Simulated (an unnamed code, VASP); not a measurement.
# AlN (P6_3mc): VASP beside the unnamed code

One calculation is typed for both programs; each brings its own data sets. How far apart do they land? Of the first pair: The cell is taken from a series of runs on this material, whose earlier steps may have relaxed, scaled, displaced or heated it; both programs get it as it stands.

Main program and level: unnamed code; plane waves, with VASP 6.6.1 beside it; PBE.

## 1. Starting point

The cell holds 96 atoms: 48 Al and 48 N. Cell: a = 10.844 Å, b = 10.844 Å, c = 10.036 Å, α = 90.0°, β = 90.0°, γ = 120.0°.

## 2. The unnamed code: single point, PBE, pair 1

The unnamed code runs on its default PAW (the set named soft_2) files.

With cell and atoms fixed, the geometry can't cause a difference; cores, projectors, grids and the points listed under the comparison can.

The input, input.yaml:

```yaml
crystal:
  lattice:
    - [9.3908849774, 5.4218299696, 0.0]
    - [-9.3908849774, 5.4218299696, 0.0]
    - [0.0, 0.0, 10.0355826742]
  atoms:
    - { symbol: Al, position: [0.0, 0.1666666666, 0.2501094868] }
    - { symbol: Al, position: [0.1666666666, 0.0, 0.2501094868] }
    - { symbol: Al, position: [0.3333333334, 0.3333333333, 0.2501094868] }
    - { symbol: Al, position: [0.0, 0.3333333334, 0.5001094815] }
    - { symbol: Al, position: [0.1666666666, 0.1666666667, 0.5001094815] }
    - { symbol: Al, position: [0.3333333334, 0.0, 0.5001094815] }
    - { symbol: "N", position: [0.0, 0.3333333334, 0.1908855162] }
    - { symbol: "N", position: [0.1666666666, 0.1666666667, 0.1908855162] }
    - { symbol: "N", position: [0.3333333334, 0.0, 0.1908855162] }
    - { symbol: "N", position: [0.0, 0.1666666666, 0.4408855154] }
    - { symbol: "N", position: [0.1666666666, 0.0, 0.4408855154] }
    - { symbol: "N", position: [0.3333333334, 0.3333333333, 0.4408855154] }
    - { symbol: Al, position: [0.0, 0.1666666666, 0.7501094868] }
    - { symbol: Al, position: [0.1666666666, 0.0, 0.7501094868] }
    - { symbol: Al, position: [0.3333333334, 0.3333333333, 0.7501094868] }
    - { symbol: Al, position: [0.0, 0.3333333334, 1.0001094815] }
    - { symbol: Al, position: [0.1666666666, 0.1666666667, 1.0001094815] }
    - { symbol: Al, position: [0.3333333334, 0.0, 1.0001094815] }
    - { symbol: "N", position: [0.0, 0.3333333334, 0.6908855163] }
    - { symbol: "N", position: [0.1666666666, 0.1666666667, 0.6908855163] }
    - { symbol: "N", position: [0.3333333334, 0.0, 0.6908855163] }
    - { symbol: "N", position: [0.0, 0.1666666666, 0.9408855154] }
    - { symbol: "N", position: [0.1666666666, 0.0, 0.9408855154] }
    - { symbol: "N", position: [0.3333333334, 0.3333333333, 0.9408855154] }
    - { symbol: Al, position: [0.0, 0.6666666666, 0.2501094868] }
    - { symbol: Al, position: [0.1666666666, 0.5, 0.2501094868] }
    - { symbol: Al, position: [0.3333333334, 0.8333333333, 0.2501094868] }
    - { symbol: Al, position: [0.0, 0.8333333333, 0.5001094815] }
    - { symbol: Al, position: [0.1666666666, 0.6666666667, 0.5001094815] }
    - { symbol: Al, position: [0.3333333334, 0.5, 0.5001094815] }
    - { symbol: "N", position: [0.0, 0.8333333333, 0.1908855162] }
    - { symbol: "N", position: [0.1666666666, 0.6666666667, 0.1908855162] }
    - { symbol: "N", position: [0.3333333334, 0.5, 0.1908855162] }
    - { symbol: "N", position: [0.0, 0.6666666666, 0.4408855154] }
    - { symbol: "N", position: [0.1666666666, 0.5, 0.4408855154] }
    - { symbol: "N", position: [0.3333333334, 0.8333333333, 0.4408855154] }
    - { symbol: Al, position: [0.0, 0.6666666666, 0.7501094868] }
    - { symbol: Al, position: [0.1666666666, 0.5, 0.7501094868] }
    - { symbol: Al, position: [0.3333333334, 0.8333333333, 0.7501094868] }
    - { symbol: Al, position: [0.0, 0.8333333333, 1.0001094815] }
    - { symbol: Al, position: [0.1666666666, 0.6666666667, 1.0001094815] }
    - { symbol: Al, position: [0.3333333334, 0.5, 1.0001094815] }
    - { symbol: "N", position: [0.0, 0.8333333333, 0.6908855163] }
    - { symbol: "N", position: [0.1666666666, 0.6666666667, 0.6908855163] }
    - { symbol: "N", position: [0.3333333334, 0.5, 0.6908855163] }
    - { symbol: "N", position: [0.0, 0.6666666666, 0.9408855154] }
    - { symbol: "N", position: [0.1666666666, 0.5, 0.9408855154] }
    - { symbol: "N", position: [0.3333333334, 0.8333333333, 0.9408855154] }
    - { symbol: Al, position: [0.5, 0.1666666666, 0.2501094868] }
    - { symbol: Al, position: [0.6666666666, 0.0, 0.2501094868] }
    - { symbol: Al, position: [0.8333333333, 0.3333333333, 0.2501094868] }
    - { symbol: Al, position: [0.5, 0.3333333334, 0.5001094815] }
    - { symbol: Al, position: [0.6666666666, 0.1666666667, 0.5001094815] }
    - { symbol: Al, position: [0.8333333333, 0.0, 0.5001094815] }
    - { symbol: "N", position: [0.5, 0.3333333334, 0.1908855162] }
    - { symbol: "N", position: [0.6666666666, 0.1666666667, 0.1908855162] }
    - { symbol: "N", position: [0.8333333333, 0.0, 0.1908855162] }
    - { symbol: "N", position: [0.5, 0.1666666666, 0.4408855154] }
    - { symbol: "N", position: [0.6666666666, 0.0, 0.4408855154] }
    - { symbol: "N", position: [0.8333333333, 0.3333333333, 0.4408855154] }
    - { symbol: Al, position: [0.5, 0.1666666666, 0.7501094868] }
    - { symbol: Al, position: [0.6666666666, 0.0, 0.7501094868] }
    - { symbol: Al, position: [0.8333333333, 0.3333333333, 0.7501094868] }
    - { symbol: Al, position: [0.5, 0.3333333334, 1.0001094815] }
    - { symbol: Al, position: [0.6666666666, 0.1666666667, 1.0001094815] }
    - { symbol: Al, position: [0.8333333333, 0.0, 1.0001094815] }
    - { symbol: "N", position: [0.5, 0.3333333334, 0.6908855163] }
    - { symbol: "N", position: [0.6666666666, 0.1666666667, 0.6908855163] }
    - { symbol: "N", position: [0.8333333333, 0.0, 0.6908855163] }
    - { symbol: "N", position: [0.5, 0.1666666666, 0.9408855154] }
    - { symbol: "N", position: [0.6666666666, 0.0, 0.9408855154] }
    - { symbol: "N", position: [0.8333333333, 0.3333333333, 0.9408855154] }
    - { symbol: Al, position: [0.5, 0.6666666666, 0.2501094868] }
    - { symbol: Al, position: [0.6666666666, 0.5, 0.2501094868] }
    - { symbol: Al, position: [0.8333333333, 0.8333333333, 0.2501094868] }
    - { symbol: Al, position: [0.5, 0.8333333333, 0.5001094815] }
    - { symbol: Al, position: [0.6666666666, 0.6666666667, 0.5001094815] }
    - { symbol: Al, position: [0.8333333333, 0.5, 0.5001094815] }
    - { symbol: "N", position: [0.5, 0.8333333333, 0.1908855162] }
    - { symbol: "N", position: [0.6666666666, 0.6666666667, 0.1908855162] }
    - { symbol: "N", position: [0.8333333333, 0.5, 0.1908855162] }
    - { symbol: "N", position: [0.5, 0.6666666666, 0.4408855154] }
    - { symbol: "N", position: [0.6666666666, 0.5, 0.4408855154] }
    - { symbol: "N", position: [0.8333333333, 0.8333333333, 0.4408855154] }
    - { symbol: Al, position: [0.5, 0.6666666666, 0.7501094868] }
    - { symbol: Al, position: [0.6666666666, 0.5, 0.7501094868] }
    - { symbol: Al, position: [0.8333333333, 0.8333333333, 0.7501094868] }
    - { symbol: Al, position: [0.5, 0.8333333333, 1.0001094815] }
    - { symbol: Al, position: [0.6666666666, 0.6666666667, 1.0001094815] }
    - { symbol: Al, position: [0.8333333333, 0.5, 1.0001094815] }
    - { symbol: "N", position: [0.5, 0.8333333333, 0.6908855163] }
    - { symbol: "N", position: [0.6666666666, 0.6666666667, 0.6908855163] }
    - { symbol: "N", position: [0.8333333333, 0.5, 0.6908855163] }
    - { symbol: "N", position: [0.5, 0.6666666666, 0.9408855154] }
    - { symbol: "N", position: [0.6666666666, 0.5, 0.9408855154] }
    - { symbol: "N", position: [0.8333333333, 0.8333333333, 0.9408855154] }
basis:
  ecutwfc: 420
  xc_grid: 2
hamiltonian:
  xc: pbe
kpoints:
  mp_grid: { grid: [1, 1, 1] }
scf:
  occupations: { method: fermi_dirac, width: 0.01 }
  max_iter: 80
```

Run with:

```bash
> dft run input.yaml --threads 4 --pin off --max-ram 9420MiB --backend cpu --events-out ev --progress --plain --runs-dir out
```

Numbers of over 12 decimals in the logs are rounded to 6 here.

The program printed:

```text
Engine: dft, aarch64-unknown-linux-gnu
Pseudopotentials: kind: paw
Pseudopotential: Al, paw, valence charge 3, recommended cutoff 420 eV (normal), Al.paw
Pseudopotential: N, paw, valence charge 5, recommended cutoff 420 eV (normal), N.paw
Functional definition: PBE
  parameter kappa = 0.804
  parameter beta = 0.066725
  exchange = pbe_x(kappa = kappa, mu = beta*pi^2/3)
  correlation = pbe_c(beta = beta)
Crystal: 96 atoms, lattice volume = 1021.939 Å³
Basis set: ecut = 420 eV, 20001 PW (Γ), exchange–correlation on 150×150×144 points (8 copies of the dense FFT grid, shifted against one another)
Bands: 288, of which v1, the nominal top of the filled ones, is band 192 counted from 1 (191 counted from 0)
Symmetry: 288 space group operations
Space group: P63mc (ITA 186), of the structure as read, at distance tolerance 1.0e-4 Å
k-points: 1
Non-local potential: Al, projectors of the file, l = 0: 2, l = 1: 2, l = 2: 1
Non-local potential: N, projectors of the file, l = 0: 2, l = 1: 2, l = 2: 1
PAW form: soft (Blöchl's): semilocal exchange-correlation on the pseudo side does not see the compensation charge
PAW one-centre angular grid: Al, 110 points (default); XC on 64 Gauss nodes
PAW one-centre angular grid: N, 110 points (default); XC on 64 Gauss nodes
Initial density: superposition of atomic densities (neutral atoms: chi_scale 0, normalization atom), corrected by the library's trained network
Initial wavefunctions: pseudopotential atomic-orbital guess
Functional: x = pbe(κ = 0.804, μ = 0.219515), c = pbe(β = 0.066725)
SCF iter   1: F=—  HF=-44363.718697 eV  |F-HF|=—  |Δ(HF+E_count)|=         —  Δρ=7.34e-4  dr2=1.51e-3  ethr=1.77e-3  ⟨swp⟩=6.0  Hψ=1324  notcnv=0  defer=13
preconditioner: auto → Resta (q_TF=auto, 2.318 Å⁻¹)  ε∞=4.1  [insulator: Δε(μ)=4.030 eV  Ē_g=12.973 eV  σ=0.010 eV  W_gap=1.00  n_scr=210 (ndim 8)  ℏωp=22.8 eV  f_vac=0.000  D(μ)=0.00/eV (n_scr^D=0)  ε∞_Penn≈4.1]
SCF iter   2: F=—  HF=-44363.720228 eV  |F-HF|=—  |Δ(HF+E_count)|=   1.53e-3  Δρ=4.29e-4  dr2=6.66e-4  ethr=3.92e-7  ⟨swp⟩=3.0  Hψ=535  notcnv=0  defer=84
SCF iter   3: F=—  HF=-44363.717569 eV  |F-HF|=—  |Δ(HF+E_count)|=   2.66e-3  Δρ=1.72e-4  dr2=2.02e-4  ethr=1.73e-7  ⟨swp⟩=2.0  Hψ=402  notcnv=0  defer=18
automatic band count: iteration 3 solves 222 bands in place of 288: the levels show a gap, and the empty bands left out lie too high to hold charge; the band table lists the bands solved (type scf.n_extra_bands for more)
SCF iter   4: F=—  HF=-44363.717646 eV  |F-HF|=—  |Δ(HF+E_count)|=   7.65e-5  Δρ=5.39e-5  dr2=2.30e-5  ethr=5.27e-8  ⟨swp⟩=2.0  Hψ=317  notcnv=0  defer=18
SCF iter   5: F=—  HF=-44363.717645 eV  |F-HF|=—  |Δ(HF+E_count)|=   6.47e-7  Δρ=1.12e-5  dr2=1.05e-6  ethr=5.98e-9  ⟨swp⟩=2.0  Hψ=392  notcnv=0  defer=18
SCF iter   6: F=-44363.717645 eV  HF=-44363.717645 eV  |F-HF|=1.27e-7  |Δ(HF+E_count)|=   4.29e-8  Δρ=4.69e-6  dr2=1.80e-7  ethr=2.60e-10  ⟨swp⟩=2.0  Hψ=418  notcnv=0
SCF 1 converged in 6 iterations: F = -44363.717645 eV  dr2 = 1.80e-7
  greatest PAW one-centre occupation: 0.786 electrons in one spin orbital (limit 2), on the N atom at site 95 (counted from 0), in its partial waves of l = 0
SCF converged after 6 iterations
Free energy (F): -44363.717645 eV
Harris-Foulkes:  -44363.717645 eV  (|F-HF|=1.27e-7)
Internal energy: -44363.717645 eV  (E = F + TS)
E sigma→0 (E₀):  -44363.717645 eV
Fermi energy:    8.965824 eV
--- Per-component energies (eV) ---
  E_band       = 670.988358
  E_kinetic    = 7617.874670
  E_local      = -10840.779345  (includes V_loc(G=0)·N_el)
  E_nonlocal   = 2650.763943
  E_hartree    = 3761.363024
  E_xc         = -4877.823554
  E_vxc        = -5168.929537  (∫ρ·V_xc dr)
  E_paw        = -28561.925985  (= ΣΔE_a)
  E_vpaw       = -1110.718154  (= ΣTr[D̂ρ^β])
  E_aug_tail   = 0.004694  (compensation charges beyond the density's cutoff)
  E_ewald      = -14113.195093
  E_smearing   = -0.000000  (= −TS)
  E_closure    = 0.000000  (closes the sum)
  Σ components = -44363.717645   (vs F -44363.717645, Δ=0.00e0)
```

It took 4.2 s on 4 threads of Arm Neoverse V1, shared host; peak memory 1.1 GiB.

In the SCF lines HF is the Harris–Foulkes energy and dr2 the Hartree energy of the density residual, in eV; the loop may stop once dr2 is under the threshold and the program's other checks hold. Hψ counts applications of the Hamiltonian.

## 3. VASP: single point, PBE, pair 1

The same cell, functional, mesh and smearing now go to VASP, with its own data sets.

Lines of VASP's logs that name or quote its potential files are left out.

The input, INCAR:

```
SYSTEM = AlN
PREC = Accurate
ENCUT = 520
EDIFF = 1E-06
NELM = 120
ISMEAR = -1
SIGMA = 0.01
LREAL = Auto
ALGO = Normal
GGA = PE
NBANDS = 264
LORBIT = 11
LWAVE = .FALSE.
LCHARG = .FALSE.
ISIF = 2
LASPH = .TRUE.
GGA_COMPAT = .FALSE.
EFERMI = MIDGAP
NCORE = 2
```

The input, POSCAR:

```
AlN
1.0
    9.3908849774      5.4218299696      0.0000000000
   -9.3908849774      5.4218299696      0.0000000000
    0.0000000000      0.0000000000     10.0355826742
Al N
48 48
Direct
    0.0000000000      0.1666666667      0.2501094842
    0.1666666667      0.0000000000      0.2501094842
    0.3333333334      0.3333333333      0.2501094842
    0.0000000000      0.3333333333      0.5001094842
    0.1666666667      0.1666666667      0.5001094842
    0.3333333334      0.0000000000      0.5001094842
    0.0000000000      0.1666666667      0.7501094842
    0.1666666667      0.0000000000      0.7501094842
    0.3333333334      0.3333333333      0.7501094842
    0.0000000000      0.3333333333      0.0001094841
    0.1666666667      0.1666666667      0.0001094841
    0.3333333334      0.0000000000      0.0001094841
    0.0000000000      0.6666666667      0.2501094842
    0.1666666667      0.5000000000      0.2501094842
    0.3333333334      0.8333333333      0.2501094842
    0.0000000000      0.8333333333      0.5001094842
    0.1666666667      0.6666666667      0.5001094842
    0.3333333334      0.5000000000      0.5001094842
    0.0000000000      0.6666666667      0.7501094842
    0.1666666667      0.5000000000      0.7501094842
    0.3333333334      0.8333333333      0.7501094842
    0.0000000000      0.8333333333      0.0001094841
    0.1666666667      0.6666666667      0.0001094841
    0.3333333334      0.5000000000      0.0001094841
    0.5000000000      0.1666666667      0.2501094842
    0.6666666667      0.0000000000      0.2501094842
    0.8333333334      0.3333333333      0.2501094842
    0.5000000000      0.3333333333      0.5001094842
    0.6666666667      0.1666666667      0.5001094842
    0.8333333334      0.0000000000      0.5001094842
[... 60 atom lines left out ...]
    0.5000000000      0.8333333333      0.6908855158
    0.6666666667      0.6666666667      0.6908855158
    0.8333333334      0.5000000000      0.6908855158
    0.5000000000      0.6666666667      0.9408855158
    0.6666666667      0.5000000000      0.9408855158
    0.8333333334      0.8333333333      0.9408855158
```

The input, KPOINTS:

```
Automatic mesh
0
Gamma
1 1 1
0 0 0
```

The projector-augmented-wave data sets are Al and N (PBE family, release 64).

Run with:

```bash
> mpirun -np 8 vasp_gam
```

The program printed:

```text
[banner, memory and clock lines left out]
running    8 mpi-ranks, on    1 nodes
[...]
LDA part: xc-table for (Slater+PW92), standard interpolation
 POSCAR, INCAR and KPOINTS ok, starting setup
[...]
entering main loop
       N       E                     dE             d eps       ncg     rms          rms(c)
DAV:   1     0.270498785669E+04    0.27050E+04   -0.20345E+05   528   0.140E+03
DAV:   2    -0.529050462415E+03   -0.32340E+04   -0.30335E+04   680   0.314E+02
DAV:   3    -0.820728269234E+03   -0.29168E+03   -0.28910E+03   632   0.976E+01
DAV:   4    -0.826703133339E+03   -0.59749E+01   -0.59528E+01   640   0.151E+01
[...]
DAV:  12    -0.714266706247E+03   -0.68534E-04   -0.18587E-04   568   0.299E-02    0.311E-02
DAV:  13    -0.714266697922E+03    0.83249E-05   -0.16218E-04   608   0.204E-02    0.217E-02
DAV:  14    -0.714266698834E+03   -0.91182E-06   -0.61368E-06   584   0.510E-03
   1 F= -.71426670E+03 E0= -.71426670E+03  d E =0.000000E+00
```

From OUTCAR (step 3):

```text
  FREE ENERGIE OF THE ION-ELECTRON SYSTEM (eV)
  ---------------------------------------------------
  free  energy   TOTEN  =      -714.2666988341 eV

  energy  without entropy=     -714.2666988341  energy(sigma->0) =     -714.26669883
```

The run ends at a pressure of -0.36 GPa, with forces up to 0.0085 eV/Å.

## 4. Side by side

Known differences besides the potentials themselves: the cutoff is 420 eV in the unnamed code and 520 eV in VASP (PREC = Accurate, projectors in real space). Total energies have different zeros and are not compared.

The two programs side by side:

```
              quantity  unnamed  VASP  difference
gap on the k mesh (eV)   4.033  4.042      -0.009
```

A gap on the mesh is an upper bound, since the band edges may lie between its points.

## 5. The unnamed code: relaxation, PBE

The two programs are compared at the cell with which this relaxation starts, whose forces are those of its first step.

The structure compared here is the start of the unnamed-code relaxation; VASP solves that cell, so the two are compared at the walk's first step.

Changes to input.yaml since step 2:

```diff
@@ -112 +112,12 @@
   max_iter: 80
+output:
+  forces: true
+relax:
+  f_tol: 0.01
+  max_steps: 120
+  random_displacement: { amplitude: 0.08, seed: 7876 }
+checkpoint:
+  write: "../pristine.rattled.run"
+  compress: false
+  write_wavefunctions: false
+  write_every: 100000
```

Run with:

```bash
> dft run input.yaml --threads 4 --pin off --max-ram 9420MiB --backend cpu --events-out ev --progress --plain --runs-dir out
```

The program printed:

```text
[...]
Crystal: 96 atoms, lattice volume = 1021.939 Å³
Basis set: ecut = 420 eV, 20001 PW (Γ), exchange–correlation on 150×150×144 points (8 copies of the dense FFT grid, shifted against one another)
Bands: 288, of which v1, the nominal top of the filled ones, is band 192 counted from 1 (191 counted from 0)
Symmetry: 1 space group operations
k-points: 1
[...]
SCF iter   1: F=—  HF=-44357.908522 eV  |F-HF|=—  |Δ(HF+E_count)|=         —  Δρ=1.08e-3  dr2=1.74e-2  ethr=1.77e-3  ⟨swp⟩=6.0  Hψ=1325  notcnv=0  defer=39
[...]
- { symbol: N, position: [-5.296792492737179e-5, 0.333261, 0.692463] }
    - { symbol: N, position: [0.166613, 0.166595, 0.692462] }
[...]
- { symbol: Al, position: [0.833282, 0.833264, 0.751603] }
    - { symbol: Al, position: [0.499943, 0.833260, 1.001603] }
    - { symbol: Al, position: [0.666610, 0.666593, 1.001605] }
    - { symbol: Al, position: [0.833276, 0.499926, 1.001605] }
[...]
- { symbol: N, position: [0.833280, 0.499928, 0.692460] }
    - { symbol: N, position: [0.499944, 0.666594, 0.942462] }
    - { symbol: N, position: [0.666611, 0.499928, 0.942460] }
    - { symbol: N, position: [0.833277, 0.833259, 0.942462] }
```

It took 26 s on 4 threads of Arm Neoverse V1, shared host; peak memory 1.1 GiB.

(Continued in part 2 of 2.)

[Lines on the potential files, build, host, timing and source positions are cut from VASP's logs without a mark.]

[Logs are printed without paths, hosts, clocks, repeated set-up lines and the standing remarks that a program may print on its own settings, such as how far it seeks lower states.]

[Hosts, paths, dates, database ids (printed as entryN), source tags and the programs' standing remarks are cut or masked in the printed files.]

[VASP runs that did not converge can be left out without a line of their own.]
